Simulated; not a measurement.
Computed with an electronic-structure code, DFT PBE, scalar-relativistic, plane waves, PAW. Cutoff 420 eV, Γ-centred meshes of about 0.25 Å⁻¹ or finer for metals and 0.3 Å⁻¹ for insulators (2π included), Gaussian smearing. These runs have no spin polarisation.

Temperature and zero-point effects are left out.

Two relaxed structures of Ba2Tl5V3O12:

A.

```yaml
crystal:
  lattice:
    - [10.97457, 0.00000, 0.00000]
    - [0.00000, 10.97457, 0.00000]
    - [0.00000, 0.00000, 6.60400]
  atoms:
    - { symbol: Ba, position: [0.00000, 0.50000, 0.00000] }
    - { symbol: Ba, position: [0.50000, 0.00000, 0.00000] }
    - { symbol: V, position: [0.50000, 0.50000, 0.00000] }
    - { symbol: V, position: [0.50000, 0.00000, 0.50000] }
    - { symbol: V, position: [0.00000, 0.50000, 0.50000] }
    - { symbol: Tl, position: [0.50000, 0.50000, 0.50000] }
    - { symbol: Tl, position: [0.71260, 0.28740, 0.40228] }
    - { symbol: Tl, position: [0.28740, 0.71260, 0.40228] }
    - { symbol: Tl, position: [0.71260, 0.71260, 0.59772] }
    - { symbol: Tl, position: [0.28740, 0.28740, 0.59772] }
    - { symbol: O, position: [0.41064, 0.58936, 0.15770] }
    - { symbol: O, position: [0.58936, 0.41064, 0.15770] }
    - { symbol: O, position: [0.58936, 0.58936, 0.84230] }
    - { symbol: O, position: [0.41064, 0.41064, 0.84230] }
    - { symbol: O, position: [0.58661, 0.08569, 0.33377] }
    - { symbol: O, position: [0.41339, 0.08569, 0.66622] }
    - { symbol: O, position: [0.58661, 0.91431, 0.66622] }
    - { symbol: O, position: [0.41339, 0.91431, 0.33377] }
    - { symbol: O, position: [0.08569, 0.58661, 0.33377] }
    - { symbol: O, position: [0.08569, 0.41339, 0.66622] }
    - { symbol: O, position: [0.91431, 0.58661, 0.66622] }
    - { symbol: O, position: [0.91431, 0.41339, 0.33377] }
```

B.

```yaml
crystal:
  lattice:
    - [9.93665, 0.00000, 0.00000]
    - [0.00000, 9.93665, 0.00000]
    - [0.00000, 0.00000, 6.65552]
  atoms:
    - { symbol: Ba, position: [0.00000, 0.50000, 0.00000] }
    - { symbol: Ba, position: [0.50000, 0.00000, 0.00000] }
    - { symbol: V, position: [0.50000, 0.50000, 0.00000] }
    - { symbol: V, position: [0.50000, 0.00000, 0.50000] }
    - { symbol: V, position: [0.00000, 0.50000, 0.50000] }
    - { symbol: Tl, position: [0.00000, 0.00000, 0.50000] }
    - { symbol: Tl, position: [0.67321, 0.32679, 0.46014] }
    - { symbol: Tl, position: [0.32679, 0.67321, 0.46014] }
    - { symbol: Tl, position: [0.67321, 0.67321, 0.53986] }
    - { symbol: Tl, position: [0.32679, 0.32679, 0.53986] }
    - { symbol: O, position: [0.39848, 0.60152, 0.14652] }
    - { symbol: O, position: [0.60152, 0.39848, 0.14652] }
    - { symbol: O, position: [0.60152, 0.60152, 0.85348] }
    - { symbol: O, position: [0.39848, 0.39848, 0.85348] }
    - { symbol: O, position: [0.59959, 0.09072, 0.33579] }
    - { symbol: O, position: [0.40041, 0.09072, 0.66421] }
    - { symbol: O, position: [0.59959, 0.90928, 0.66421] }
    - { symbol: O, position: [0.40041, 0.90928, 0.33579] }
    - { symbol: O, position: [0.09072, 0.59959, 0.33579] }
    - { symbol: O, position: [0.09072, 0.40041, 0.66421] }
    - { symbol: O, position: [0.90928, 0.59959, 0.66421] }
    - { symbol: O, position: [0.90928, 0.40041, 0.33579] }
```

**Question.** Which is lower in energy, and by how much?

**Answer.** A is lower, by 52 meV/atom. A has space group P-42m (No. 111), 36.2 Å³/atom and a gap of 2.50 eV on its mesh; B has space group P-42m (No. 111), 29.9 Å³/atom and a gap of 0.49 eV. Counting O atoms around Ba, Tl and V (those within 1.25 times the shortest such distance or 1.15 times the sum of covalent radii; a plus sign parts nearer from farther groups; the shortest distance is added where it is long for a bond; a slash parts the counts of unlike sites), A has Ba 4, Tl 3 from 2.5 Å/4 from 2.7 Å, V 4 and B has Ba 4, Tl 1+2/8 from 4.2 Å, V 4. The lower one is the more open, so pressure narrows the difference. Both come from trial cells of a structure search.

These runs have no spin–orbit coupling, which can matter for Tl. Kohn–Sham gaps at this level usually fall short of measured ones. The missing spin–orbit coupling can work the other way here. No Hubbard U is applied to the 3d shell of V. Cells relaxed within their symmetry can be saddle points.

Timing: of two of the runs behind this (PBE cell relaxation; inputs of 22 atoms), the shorter took 9.3 min of wall time and the longer 16 min, on one thread of Intel Xeon Platinum 8488C (Sapphire Rapids). Launch command: `dft run input.yaml --threads 1 --pin off --max-ram 2816MiB --backend cpu --events-out ev --progress --plain --runs-dir out`. The hosts were shared, so the times are rough. The program was a development build.
